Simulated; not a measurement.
# InCuS2: energies, forces and stress near the listed structure

Program: an electronic-structure code. Level of theory: DFT r2SCAN, scalar-relativistic, plane waves, PAW. These are calculated values, not measurements.

### 1 The structure to begin with

The structure is tetragonal, space group I-42d (No. 122). Conventional cell: a = 5.523 Å, b = 5.523 Å, c = 11.120 Å, α = 90.00°, β = 90.00°, γ = 90.00°. Around In (site symmetry -4) lie 4 S at 2.52 Å. Cu (site symmetry -4) has 4 S at 2.29 Å as nearest neighbours. S (site symmetry 2) has 2 Cu at 2.29 Å and 2 In at 2.52 Å as nearest neighbours.

Coordinates:

```
In Cu S
1.0
    -2.76150    2.76150    5.56000
     2.76150   -2.76150    5.56000
     2.76150    2.76150   -5.56000
In Cu S
2 2 4
Direct
  0.50000 0.50000 0.00000
  0.25000 0.75000 0.50000
  0.00000 0.00000 0.00000
  0.75000 0.25000 0.50000
  0.37500 0.33900 0.46400
  0.66100 0.12500 0.03600
  0.87500 0.91100 0.53600
  0.08900 0.62500 0.96400
```

The structure comes from the Crystallography Open Database.

### 2 A distortion that keeps the symmetry

The change: strain xx, yy, zz, yz, xz, xy = +3.1, +3.1, +1.6, +0.0, +0.0, +0.0 %; atoms moved by 0.03 Å root mean square, at most 0.04 Å.

The input, input.yaml:

```yaml
crystal:
  lattice:
    - [-2.84699604, 2.84699604, 5.6487376]
    - [2.84699604, -2.84699604, 5.6487376]
    - [2.84699604, 2.84699604, -5.6487376]
  atoms:
    - { symbol: In, position: [0.5, 0.5, 0.0] }
    - { symbol: In, position: [0.25, 0.75, 0.5] }
    - { symbol: Cu, position: [0.0, 0.0, 0.0] }
    - { symbol: Cu, position: [0.75, 0.25, 0.5] }
    - { symbol: S, position: [0.375, 0.3466817684, 0.4716817684] }
    - { symbol: S, position: [0.6533182316, 0.125, 0.0283182316] }
    - { symbol: S, position: [0.875, 0.9033182316, 0.5283182316] }
    - { symbol: S, position: [0.0966817684, 0.625, 0.9716817684] }
basis:
  ecutwfc: 500
kpoints:
  mp_grid: { grid: [10, 10, 10] }
hamiltonian:
  xc: r2scan
scf:
  occupations: { method: gaussian, width: 0.05 }
output:
  forces: true
  stress: true
  eigenvalues: true
```

Started as:

```
$ dft run input.yaml --threads 2 --pin off --max-ram 6144MiB --backend cpu --events-out ev --progress --plain --runs-dir out
```

What time and memory should one allow on 2 threads of Intel Xeon Platinum 8488C (Sapphire Rapids), shared host?

About 55 s, with a peak of 1.5 GiB.
